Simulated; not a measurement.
CsH (NiAs type) (r2SCAN geometry), in the program:

```
Cs H
1.0
     4.36823    0.00000    0.00000
    -2.18411    3.78300    0.00000
     0.00000    0.00000    7.84906
Cs H
2 2
Cartesian
  0.0000 0.0000 0.0000
  0.0000 0.0000 3.9245
  0.0000 2.5220 1.9623
  2.1841 1.2610 5.8868
```

G0W0@PBE with 487 empty bands, a screening cutoff of 140 eV and a 6×6×2 mesh (PAW, contour deformation) gives 4.136 eV over the mesh points, from a PBE gap of 2.292 eV; it sums over 497 bands with 513 plane waves in the screening and a wave cutoff of 420 eV. No extrapolation in bands, cutoff or mesh was made for G0W0. Spin-unpolarised throughout. Whether this structure exists isn't addressed.

(1) Estimate the gap with empty bands 210, screening cutoff 80 eV.

(2) Estimate the gap with starting point LDA.

Answers

(1) 4.036 eV (-0.100 eV), from a Kohn-Sham gap of 2.292 eV.

(2) 3.996 eV (-0.140 eV), from a Kohn-Sham gap of 1.936 eV.

The runs are scalar-relativistic, without spin-orbit coupling.

Time and hardware: 3 timed runs behind this (inputs of 4 atoms) needed 78 s to 8.8 min of wall time each, on 2 threads of Arm Neoverse V1. The hosts were shared, and the program was a development build.
